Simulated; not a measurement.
## SiGe2 (model cell, started as antifluorite): from the cell to its phonons

Aim: the phonons of SiGe2 (model cell, started as antifluorite) at a cell relaxed beforehand at this level. After the zone centre comes a 4×4×4 q mesh on a 12×12×12 k mesh.

Method: DFT PBEsol, scalar-relativistic, plane waves, PAW.

The structure was built from a prototype and need not be the compound's stable phase.

## Step 1: The starting structure

The structure is cubic, space group Fm-3m (No. 225). Conventional cell: a = 6.120 Å, b = 6.120 Å, c = 6.120 Å, α = 90.00°, β = 90.00°, γ = 90.00°. Nearest to Si lie 8 Ge at 2.65 Å. Nearest to Ge lie 4 Si at 2.65 Å. Farther neighbours are not listed.

## Step 2: Zone-centre response

The cell comes from relaxations at this level that are not shown. The zone centre comes first: it holds the modes that light can see, as far as symmetry allows. No field response is asked, since the mesh shows no gap.

input.yaml reads:

```yaml
crystal:
  lattice:
    - [0.0, 3.0597882199, 3.0597882199]
    - [3.0597882199, 0.0, 3.0597882199]
    - [3.0597882199, 3.0597882199, 0.0]
  atoms:
    - { symbol: Si, position: [0.0, 0.0, 0.0] }
    - { symbol: Ge, position: [0.25, 0.25, 0.25] }
    - { symbol: Ge, position: [0.75, 0.75, 0.75] }
kpoints:
  mp_grid: { grid: [12, 12, 12] }
hamiltonian:
  xc: pbesol
scf:
  occupations: { method: methfessel_paxton, width: 0.2 }
output:
  eigenvalues: true
phonons:
  method: dfpt
```

Launch:

```console
$ dft run input.yaml --threads 8 --pin off --max-ram 14336MiB --backend cpu --events-out ev --progress --plain --runs-dir out
```

Numbers of over 12 decimals in the logs are rounded to 6 here.

The program printed:

```text
zone centre: on kpoints.mp_grid the ground state, and the responses unless they are solved on pairs of k-points, stand on 163 of the mesh's 1728 k-points, reduced under 8 symmetry operations, with k and −k counted as one. Each operation leaves every solved displacement unchanged or reverses it
Engine: dft, aarch64-unknown-linux-gnu
Pseudopotentials: kind: paw
Pseudopotential: Si, paw, valence charge 4, recommended cutoff 420 eV (normal), Si.paw
Pseudopotential: Ge, paw, valence charge 14, recommended cutoff 420 eV (normal), Ge.paw
Functional definition: PBEsol
  exchange = pbesol_x
  correlation = pbesol_c
Crystal: 3 atoms, lattice volume = 57.293 Å³
Basis set: ecut = 420 eV, 1139 PW (Γ), exchange–correlation on 60×60×60 points (8 copies of the dense FFT grid, shifted against one another)
Bands: 20, of which v1, the nominal top of the filled ones, is band 16 counted from 1 (15 counted from 0)
Symmetry: 48 space group operations
k-points: 163 of 1728 (irreducible under 8 space group operations, time reversal used)
Non-local potential: Si, projectors of the file, l = 0: 2, l = 1: 2, l = 2: 2
Non-local potential: Ge, projectors of the file, l = 0: 2, l = 1: 2, l = 2: 3, l = 3: 1
PAW form: soft (Blöchl's): semilocal exchange-correlation on the pseudo side does not see the compensation charge
PAW frozen core: Si, regenerated for the run's functional, and the local potential with it (the file was generated under x = pbe(κ = 0.804, μ = 0.219515), c = pbe(β = 0.066725))
PAW frozen core: Ge, regenerated for the run's functional, and the local potential with it (the file was generated under x = pbe(κ = 0.804, μ = 0.219515), c = pbe(β = 0.066725))
PAW one-centre angular grid: Si, 110 points (default); XC on 64 Gauss nodes
PAW one-centre angular grid: Ge, 590 points (default); XC on 64 Gauss nodes
Initial density: superposition of atomic densities (neutral atoms: chi_scale 0, normalization atom), corrected by the library's trained network
Initial wavefunctions: pseudopotential atomic-orbital guess
Functional: x = pbesol(κ = 0.804, μ = 0.123457), c = pbesol(β = 0.046)
SCF iter   1: F=—  HF=-9127.467815 eV  |F-HF|=—  |Δ(HF+E_count)|=         —  Δρ=2.76e-3  dr2=8.97e-3  ethr=1.77e-3  ⟨swp⟩=5.0  Hψ=14720  notcnv=0
preconditioner: auto → LDOS  [metal: Δε(μ)=0.008 eV  Ē_g=20.255 eV  σ=0.200 eV  W_gap=0.03  n_scr=14 (ndim 8)  ℏωp=27.8 eV  f_vac=0.014  D(μ)=1.64/eV (n_scr^D=14)  β→1.0]
SCF iter   2: F=—  HF=-9127.464679 eV  |F-HF|=—  |Δ(HF+E_count)|=   3.14e-3  S|Δr|=    0.00e0  Δρ=1.22e-3  dr2=8.05e-4  ethr=2.80e-5  ⟨swp⟩=2.0  Hψ=7042  notcnv=0
SCF iter   3: F=—  HF=-9127.464539 eV  |F-HF|=—  |Δ(HF+E_count)|=   1.40e-4  S|Δr|=    0.00e0  Δρ=9.71e-4  dr2=3.36e-4  ethr=2.51e-6  ⟨swp⟩=2.0  Hψ=5891  notcnv=0
SCF iter   4: F=—  HF=-9127.464056 eV  |F-HF|=—  |Δ(HF+E_count)|=   4.83e-4  S|Δr|=    0.00e0  Δρ=1.02e-4  dr2=5.53e-6  ethr=1.05e-6  ⟨swp⟩=2.0  Hψ=5885  notcnv=0
SCF iter   5: F=—  HF=-9127.464059 eV  |F-HF|=—  |Δ(HF+E_count)|=   3.18e-6  S|Δr|=    0.00e0  Δρ=1.54e-5  dr2=1.95e-7  ethr=1.73e-8  ⟨swp⟩=2.8  Hψ=6000  notcnv=0
SCF iter   6: F=—  HF=-9127.464060 eV  |F-HF|=—  |Δ(HF+E_count)|=   6.70e-7  S|Δr|=    0.00e0  Δρ=2.00e-6  dr2=2.26e-9  ethr=6.11e-10  ⟨swp⟩=2.0  Hψ=5885  notcnv=0
SCF iter   7: F=-9127.464060 eV  HF=-9127.464060 eV  |F-HF|=1.82e-12  |Δ(HF+E_count)|=  3.18e-10  S|Δr|=    0.00e0  Δρ=8.88e-8  dr2=2.64e-12  ethr=1.00e-12  ⟨swp⟩=4.9  Hψ=16632  notcnv=0
SCF 1 converged in 7 iterations: F = -9127.464060 eV  dr2 = 2.64e-12
  greatest PAW one-centre occupation: 0.998 electrons in one spin orbital (limit 2), on the Ge atom at site 2 (counted from 0), in its partial waves of l = 2
DFPT response loops at Γ: preconditioner auto → Kerker (q_TF=auto, 2.476 Å⁻¹) (partly filled bands, converged f_vac=0.009); β = 1.00, the filter's whole step (`scf.mixing.beta` (0.50) is not read by the response loops under this deck's `scf.mixing.preconditioner`; to damp them name `kerker` or `kerker_dos`, under which they read `scf.mixing.beta`, and type it under 1.00, their step now; both keys bind the ground state too); Broyden in place of MSR1
SCF converged after 7 iterations
Stability not checked: this state was not tested for a lower state beside it, because cold or Methfessel-Paxton smearing, or corrected tetrahedra, fill the levels in a way that the test cannot read (fill_not_monotonic; see scf.lower_state_search)
Free energy (F): -9127.464060 eV
Harris-Foulkes:  -9127.464060 eV  (|F-HF|=1.82e-12)
Internal energy: -9127.461778 eV  (E = F + TS)
E sigma→0 (E₀):  -9127.463489 eV
Entropy (-TS):   -0.002282 eV (-0.761 meV/atom)
Fermi energy:    9.579272 eV
--- Per-component energies (eV) ---
  E_band       = -253.443115
  E_kinetic    = 262.114607
  E_local      = -4780.255394  (includes V_loc(G=0)·N_el)
  E_nonlocal   = 860.056481
  E_hartree    = 2099.275620
  E_xc         = -205.523527
  E_vxc        = -177.194073  (∫ρ·V_xc dr)
  E_paw        = -4450.241109  (= ΣΔE_a)
  E_vpaw       = -616.716711  (= ΣTr[D̂ρ^β])
  E_aug_tail   = 0.000758  (compensation charges beyond the density's cutoff)
  E_ewald      = -2914.756647
  E_core_change = 1.867433  (= ΣΔE_core)
  E_smearing   = -0.002282  (= −TS)
  E_closure    = -0.000000  (closes the sum)
  Σ components = -9127.464060   (vs F -9127.464060, Δ=0.00e0)
--- Band table (eV; the first three rows and the last of 163) ---
  k-point 0: bands = [... 12 lower, 7.8651, 7.8651, 7.8651, 8.4715, 8.4715, 8.4715, 8.5472, 13.6676]
  k-point 1: bands = [... 12 lower, 7.0677, 7.6183, 7.6183, 8.3833, 8.7351, 8.7351, 9.9939, 13.2508]
  k-point 2: bands = [... 12 lower, 6.3062, 7.2718, 7.2718, 8.8559, 9.0620, 9.0620, 11.6217, 12.8747]
  k-point 162: bands = [... 12 lower, 0.6953, 3.9765, 8.5586, 8.5586, 10.9811, 11.8526, 14.2268, 15.5409]
--- Phonons (Γ-DFPT): 2 representative perturbations + reference, on 163 of 1728 k-points (Σ response iterations 6) ---
  k mesh reduced under 8 symmetry operations, with k and −k counted as one. Each operation leaves every solved displacement unchanged or reverses it
  ASR residual: 3.577e-5 → 0.000e0 eV/Å²; symmetrization residual: 1.119e-6 eV/Å²
  ASR residual per site (eV/Å²): 3.58e-5 5.89e-8 5.89e-8
  Γ frequencies (cm⁻¹): 0.00 0.00 0.00 140.40 140.40 140.40 233.43 233.43 233.43
  non-analytic LO–TO correction: not included (Born effective charges unavailable; polar crystals: no LO–TO splitting at Γ)
```

Wall time 7.9 s (8 threads of Arm Neoverse V2, shared host); peak memory 0.91 GiB.

In the SCF lines HF is the Harris–Foulkes energy and dr2 the Hartree energy of the density residual, in eV; the loop may stop once dr2 is under the threshold and the program's other checks hold. Hψ counts applications of the Hamiltonian.

This step gave:

| Property | Result |
| --- | --- |
| volume per atom | 19.10 Å³ |
| gap on the k-mesh | 0 eV |
| sum-rule residual before enforcement | 3.58e-5 eV/Å² |
| point group | m-3m |
| highest optical mode at the zone centre (no LO-TO term) | 233.4 cm⁻¹ |
| lowest optical zone-centre mode | 140.4 cm⁻¹ |

Patterns of degenerate modes are one choice out of their space. The modes at Γ (shares of kinetic energy by element, %):

| mode | frequency (cm⁻¹) | symmetry | Si % | Ge % |
| --- | --- | --- | --- | --- |
| 1 | 0.0 | acoustic | 16 | 84 |
| 2 | 0.0 | acoustic | 16 | 84 |
| 3 | 0.0 | acoustic | 16 | 84 |
| 4 | 140.4 | T2g | 0 | 100 |
| 5 | 140.4 | T2g | 0 | 100 |
| 6 | 140.4 | T2g | 0 | 100 |
| 7 | 233.4 | T1u | 84 | 16 |
| 8 | 233.4 | T1u | 84 | 16 |
| 9 | 233.4 | T1u | 84 | 16 |

Displacements in mode 5 (140.4 cm⁻¹), the largest set to 1:
```
Si1  0.00  0.00  0.00
Ge2  0.00 -0.31  1.00
Ge3  0.00  0.31 -1.00
```

Displacements in mode 7 (233.4 cm⁻¹), the largest set to 1:
```
Si1  0.00  0.00  1.00
Ge2  0.00  0.00 -0.19
Ge3  0.00  0.00 -0.19
```

Before it was imposed, the acoustic sum rule was missed by 3.6e-5 eV/Å². Small misses are needed for a sound result but don't prove that mesh and cutoff are converged. The lowest optical mode is real, 140 cm⁻¹.

## Step 3: Response at finite wavevector

Stability and thermal properties need the whole zone. Linear response on a 4×4×4 q mesh gives force constants as far as a supercell of that size would.

Edit input.yaml of step 2 so:

```diff
@@ -19 +19,8 @@
   method: dfpt
+  qmesh: [4, 4, 4]
+  temperatures: { t_max: 1000, t_step: 50 }
+  qpath:
+    path:
+      - [[0.0, 0.0, 0.0], [0.5, 0.0, 0.5], [0.625, 0.25, 0.625]]
+      - [[0.375, 0.375, 0.75], [0.0, 0.0, 0.0], [0.5, 0.5, 0.5], [0.5, 0.25, 0.75], [0.5, 0.0, 0.5]]
+    npoints: 10
```

The program printed:

```text
Warning: phonons: the dynamical matrix that this run interpolates holds no multipole term above the dipole-dipole one, and a site of this crystal is no centre of inversion, so its interpolated transverse optical and acoustic branches and sound speeds can stay off near Gamma, and the density of states and the thermodynamics with them. What a run solves at a wave vector of phonons.qpoints, Gamma apart, where the deck admits one, is free of this, and under fd what a larger phonons.supercell samples
[...]
Crystal: 3 atoms, lattice volume = 57.293 Å³
Basis set: ecut = 420 eV, 1139 PW (Γ), exchange–correlation on 60×60×60 points (8 copies of the dense FFT grid, shifted against one another)
Bands: 20, of which v1, the nominal top of the filled ones, is band 16 counted from 1 (15 counted from 0)
Symmetry: 48 space group operations
k-points: 72 of 1728
[...]
SCF iter   1: F=—  HF=-9127.467814 eV  |F-HF|=—  |Δ(HF+E_count)|=         —  Δρ=2.76e-3  dr2=8.97e-3  ethr=1.77e-3  ⟨swp⟩=5.0  Hψ=6479  notcnv=0
[...]
SCF iter   7: F=-9127.464060 eV  HF=-9127.464060 eV  |F-HF|=1.82e-12  |Δ(HF+E_count)|=  3.26e-10  S|Δr|=    0.00e0  Δρ=8.68e-8  dr2=2.56e-12  ethr=1.00e-12  ⟨swp⟩=4.9  Hψ=7380  notcnv=0
SCF 1 converged in 7 iterations: F = -9127.464060 eV  dr2 = 2.56e-12
[...]
iter 1 solved again at ethr=1.15e-8 eV; its pass at ethr=3.10e-3 eV (dr2=3.70e-6 eV) is discarded
SCF iter   1: F=—  HF=-9127.464059 eV  |F-HF|=—  |Δ(HF+E_count)|=         —  Δρ=1.04e-7  dr2=6.38e-12  ethr=1.15e-8  ⟨swp⟩=3.6  Hψ=11138  notcnv=0
eigensolver tolerance schedule: the retry pair's looser diagonalisation over-reported the residual by 579050.70 of it (diagonalisation noise at an unbounded share of the residual, at the tolerance the schedule requests for it); recorded, not acted on — ethr = c·dr2/N_el stays at c = 1.0e-1
[...]
SCF iter   2: F=—  HF=-9127.464060 eV  |F-HF|=—  |Δ(HF+E_count)|=   3.47e-7  S|Δr|=    0.00e0  Δρ=4.92e-8  dr2=8.96e-13  ethr=1.00e-12  ⟨swp⟩=5.9  Hψ=6331  notcnv=0
SCF iter   3: F=-9127.464060 eV  HF=-9127.464060 eV  |F-HF|=0.00e0  |Δ(HF+E_count)|=    0.00e0  S|Δr|=    0.00e0  Δρ=2.60e-8  dr2=2.77e-13  ethr=1.00e-12  ⟨swp⟩=1.0  Hψ=3174  notcnv=0
SCF 2 converged in 3 iterations: F = -9127.464060 eV  dr2 = 2.77e-13
phonons: the bands overlap, so this run is a metal and interpolates without the dipole-dipole term. If the crystal is really an insulator or semiconductor, its LO-TO splitting is missing
NSCF: frozen V_eff on 72 k-points
[...]
DFPT response loops at q = (0, 0, 0) (fractional): preconditioner auto → Kerker (q_TF=auto, 2.476 Å⁻¹) (partly filled bands, converged f_vac=0.009); β = 1.00, the filter's whole step (`scf.mixing.beta` (0.50) is not read by the response loops under this deck's `scf.mixing.preconditioner`; to damp them name `kerker` or `kerker_dos`, under which they read `scf.mixing.beta`, and type it under 1.00, their step now; both keys bind the ground state too); Broyden in place of MSR1
[...]
SCF converged after 7 iterations
[...]
Free energy (F): -9127.464060 eV
[...]
Internal energy: -9127.461778 eV  (E = F + TS)
E sigma→0 (E₀):  -9127.463489 eV
Entropy (-TS):   -0.002282 eV (-0.761 meV/atom)
Fermi energy:    9.579272 eV
[...]
--- Band table (eV; the first three rows and the last of 72) ---
  k-point 0: bands = [... 12 lower, 7.8651, 7.8651, 7.8651, 8.4715, 8.4715, 8.4715, 8.5472, 13.6676]
  k-point 1: bands = [... 12 lower, 7.0677, 7.6183, 7.6183, 8.3833, 8.7351, 8.7351, 9.9939, 13.2508]
  k-point 2: bands = [... 12 lower, 6.3062, 7.2718, 7.2718, 8.8559, 9.0620, 9.0620, 11.6217, 12.8747]
  k-point 71: bands = [... 12 lower, 0.6953, 3.9765, 8.5586, 8.5586, 10.9811, 11.8526, 14.2268, 15.5409]
--- Phonons (Γ-DFPT): 2 representative perturbations + reference (Σ response iterations 6) ---
  ASR residual: 3.453e-5 → 0.000e0 eV/Å²; symmetrization residual: 1.161e-6 eV/Å²
  ASR residual per site (eV/Å²): 3.45e-5 1.73e-6 1.73e-6
  Γ frequencies (cm⁻¹): 0.00 0.00 0.00 140.40 140.40 140.40 233.43 233.43 233.43
--- Phonons (arbitrary-q DFPT): 8 irreducible q on the 4×4×4 mesh ---
  q = [0.0000, 0.0000, 0.0000] (star 1, of the zone-centre solve; hermiticity 4.92e-7, symmetrization 9.90e-13): -0.00 -0.00 0.00 140.40 140.40 140.40 233.43 233.43 233.43
  q = [0.0000, 0.0000, 0.2500] (star 8, 2 solved perturbations on 936 of 1728 k-point pairs; hermiticity 9.55e-7, symmetrization 1.99e-12): 13.52 13.52 61.08 94.25 121.03 121.03 218.63 224.49 224.49
[...]
q = [0.0000, 0.2500, 0.2500] (star 6, 4 solved perturbations in 1608 linear systems a pass and spin channel, the states on 510 of 1728 k-point pairs; hermiticity 1.42e-6, symmetrization 8.13e-13): -28.26 -28.26 76.12 109.26 109.26 111.09 197.05 216.43 216.43
[...]
sum rule: each row above includes the acoustic sum rule's correction from the zone centre's row sums; it moved no ω² by more than (0.58 cm⁻¹)²
  mesh force constants: q→R imaginary residual 5.28e-18; ASR residual 3.453e-5 → 0.000e0 eV/Å²; symmetrization residual 2.220e-15 eV/Å²
  interpolated dispersion: 62 rows × 9 modes
  density of states and harmonic sums: on the 20×20×20 q-mesh, interpolated from the force constants of a 4×4×4 supercell (no non-analytic term)
  largest difference from the sums on the solved wave vectors: F 2.09e-2 eV, S 2.16e-5 and C_V 1.64e-6 eV/K
  zero-point energy: 0.065412 eV/cell   skipped modes (ω ≤ 0): 256, of them read as no rigid motion or as one in doubt: 253 (1.070e0 modes/cell left out, lowest -47.44 cm⁻¹)   left out of the sums: 1.19e-1 of the cell's modes: C_V's classical limit lies that fraction below 3 k_B per atom; for a crystal, a wire or a layer, F and S can be off by more, and a phonons.interpolated_qmesh denser along its periods is the remedy for the sampling
```

Elapsed: 3.9 min, on 8 threads; peak memory 4.6 GiB.

Numbers from this step:

| Item | Value |
| --- | --- |
| sum-rule residual before enforcement | 3.45e-5 eV/Å² |
| lowest frequency on the path | -47.67 cm⁻¹ |
| highest frequency on the path or at a solved wavevector | 233.4 cm⁻¹ |
| lowest mode on the q mesh (acoustic modes at Γ apart) | -47.44 cm⁻¹ |

Frequencies (cm⁻¹) solved at each irreducible wavevector; negative means imaginary. Frequencies by wavevector, by row:

| q in reciprocal lattice units | star | mode 1 | mode 2 | mode 3 | mode 4 | mode 5 | mode 6 | mode 7 | mode 8 | mode 9 |
| --- | --- | --- | --- | --- | --- | --- | --- | --- | --- | --- |
| 0 0 0 | 1 | 0 | 0 | 0 | 140.4 | 140.4 | 140.4 | 233.4 | 233.4 | 233.4 |
| 0 0 0.25 | 8 | 13.5 | 13.5 | 61.1 | 94.2 | 121 | 121 | 218.6 | 224.5 | 224.5 |
| 0 0 -0.5 | 4 | 34.7 | 34.7 | 58.7 | 103.2 | 111.8 | 111.8 | 195.3 | 221.4 | 221.4 |
| 0 0.25 0.25 | 6 | -28.3 | -28.3 | 76.1 | 109.3 | 109.3 | 111.1 | 197.1 | 216.4 | 216.4 |
| 0 0.25 -0.5 | 24 | -28.7 | 32.5 | 65.5 | 94.2 | 100.2 | 115.9 | 202.7 | 222.1 | 224.8 |
| 0 0.25 -0.25 | 12 | -47.4 | -11.7 | 79.2 | 82.3 | 115.8 | 116.8 | 212.9 | 220.1 | 221.4 |
| 0 -0.5 -0.5 | 3 | 51.8 | 51.8 | 81.4 | 85.7 | 85.7 | 123.2 | 188.3 | 214.5 | 214.5 |
| 0.25 -0.5 -0.25 | 6 | -21.7 | 42.4 | 42.4 | 66.8 | 89.6 | 115.7 | 218 | 218 | 218.5 |

Interpolated from a 4×4×4 q mesh. The phonon branches at the labelled points (cm⁻¹):

| point | branch 1 | branch 2 | branch 3 | branch 4 | branch 5 | branch 6 | branch 7 | branch 8 | branch 9 |
| --- | --- | --- | --- | --- | --- | --- | --- | --- | --- |
| Γ | 0 | 0 | 0 | 140 | 140 | 140 | 233 | 233 | 233 |
| halfway | -28 | -28 | 76 | 109 | 109 | 111 | 197 | 216 | 216 |
| X | 52 | 52 | 81 | 86 | 86 | 123 | 188 | 214 | 214 |
| halfway | 47 | 49 | 69 | 83 | 89 | 121 | 194 | 216 | 220 |
| U | 35 | 38 | 47 | 78 | 97 | 121 | 206 | 219 | 226 |
| jump to K | 35 | 38 | 47 | 78 | 97 | 121 | 206 | 219 | 226 |
| halfway | -41 | -17 | 86 | 88 | 106 | 123 | 214 | 220 | 223 |
| Γ | 0 | 0 | 0 | 140 | 140 | 140 | 233 | 233 | 233 |
| halfway | 14 | 14 | 61 | 94 | 121 | 121 | 219 | 224 | 224 |
| L | 35 | 35 | 59 | 103 | 112 | 112 | 195 | 221 | 221 |
| halfway | -13 | 20 | 58 | 90 | 102 | 121 | 212 | 220 | 223 |
| W | -22 | 42 | 42 | 67 | 90 | 116 | 218 | 218 | 218 |
| halfway | 37 | 47 | 69 | 72 | 90 | 118 | 199 | 218 | 222 |
| X | 52 | 52 | 81 | 86 | 86 | 123 | 188 | 214 | 214 |

The phonon branches as a text plot (rows in cm⁻¹):

```
    228 |****           ****   *****************   *****    **
    216 |   **********************          **  *****************
    204 |    **         ***                   **   ***      **
    192 |      **   ****                        ***           ***
    181 |        ***
    169 |
    157 |
    146 |*                            **
    134 | **                      ****  ***
    122 |   ***     *****************    * ***       *****  *****
    110 |    ***  **        ********      *   ********    **
     99 |       **       ***     *         *******  *****
     87 |       * *******      **                     ** ********
     75 |      *      *  ******  *                      *    ****
     64 |    **        **   *     **       **    ******  *****
     52 |   *       ***** **              *  * **      **   * ***
     40 |  *      **    ***         *    *    *  **      ******
     28 |                  *         *        *** ****  *    *
     17 | **                *     ***   *   **     *  *     *
      5 |** *    *                   *******        *  *
     -7 |                  * **     **
    -18 |    **                *****                 ** ****
    -30 |      **                *
    -42 |                   *****
         Γ           X  U|K            Γ         L        W     X
```

Tetrahedra on a 20×20×20 mesh, mean over bins of 5 cm-1. Interpolated from a 4×4×4 q mesh. Table of phonon density of states by wavenumber; read off at these points:

| wavenumber (cm⁻¹) | phonon density of states (1/cm⁻¹/cell) |
| --- | --- |
| -48 | 0.00175 |
| -38 | 0.0267 |
| -28 | 0.0309 |
| -18 | 0.0330 |
| -8 | 0.0159 |
| 2 | 0.0138 |
| 12 | 0.0200 |
| 22 | 0.0236 |
| 28 | 0.029 |
| 38 | 0.0154 |
| 48 | 0.0136 |
| 58 | 0.0324 |
| 68 | 0.0322 |
| 78 | 0.0468 |
| 88 | 0.0356 |
| 98 | 0.0683 |
| 108 | 0.0757 |
| 118 | 0.100 |
| 128 | 0.0115 |
| 138 | 0.00267 |
| 148 | 0 |
| 158 | 0 |
| 162 | 0 |
| 172 | 0 |
| 182 | 0 |
| 192 | 0.0124 |
| 202 | 0.037 |
| 212 | 0.0474 |
| 222 | 0.305 |
| 232 | 0.00365 |

The partial phonon density of states has structure finer than the step of the table below, so its rows give means over 10 cm⁻¹, whole bins alone (the curve runs from -58 to 250 cm⁻¹). Peaks (cm⁻¹: height): Ge -21.1: 0.0345, 29.3: 0.0251, 118.5: 0.0937, 221.3: 0.0662; Si 221.3: 0.203.

Phonopy on the run's constants, 17x17x17 mesh, Gaussian sigma 2.2 cm-1. Interpolated from a 4×4×4 q mesh. Partial phonon density of states against wavenumber; means over each step; values in 1/cm⁻¹/cell:

| wavenumber (cm⁻¹) | Ge | Si |
| --- | --- | --- |
| -50 | 0.00140 | 4.4e-4 |
| -40 | 0.0142 | 0.00435 |
| -30 | 0.0223 | 0.00668 |
| -20 | 0.0293 | 0.00884 |
| -10 | 0.0129 | 0.00363 |
| 0 | 0.00553 | 0.00157 |
| 10 | 0.0133 | 0.00383 |
| 20 | 0.0187 | 0.00588 |
| 30 | 0.0205 | 0.00675 |
| 40 | 0.0124 | 0.00385 |
| 50 | 0.0126 | 0.00345 |
| 60 | 0.0276 | 0.00545 |
| 70 | 0.0333 | 0.00368 |
| 80 | 0.0392 | 0.00264 |
| 90 | 0.0470 | 0.00222 |
| 100 | 0.0637 | 0.00156 |
| 110 | 0.0776 | 9.5e-4 |
| 120 | 0.0699 | 4.1e-4 |
| 130 | 0.0106 | 5.6e-5 |
| 140 | 0.00174 | 4.4e-6 |
| 150 | 4.4e-6 | 0 |
| 160 | 0 | 0 |
| 170 | 0 | 0 |
| 180 | 1.3e-5 | 2.7e-4 |
| 190 | 7.3e-4 | 0.00843 |
| 200 | 0.00450 | 0.0245 |
| 210 | 0.0103 | 0.0417 |
| 220 | 0.0436 | 0.135 |
| 230 | 0.00711 | 0.0240 |
| 240 | 2.6e-5 | 1.3e-4 |

Symmetry leaves 8 wavevectors to solve. The lowest mode among them, the acoustic zeros apart, lies at q = (0, 0.25, -0.25) and is imaginary, 47.4i cm⁻¹, so the energy falls along it.

(Part 1 of 2 ends here.)

[Logs are printed without paths, hosts, clocks, repeated set-up lines and the standing remarks that a program may print on its own settings, such as how far it seeks lower states.]

[Hosts, paths, dates, database ids (printed as entryN), source tags and the programs' standing remarks are cut or masked in the printed files.]
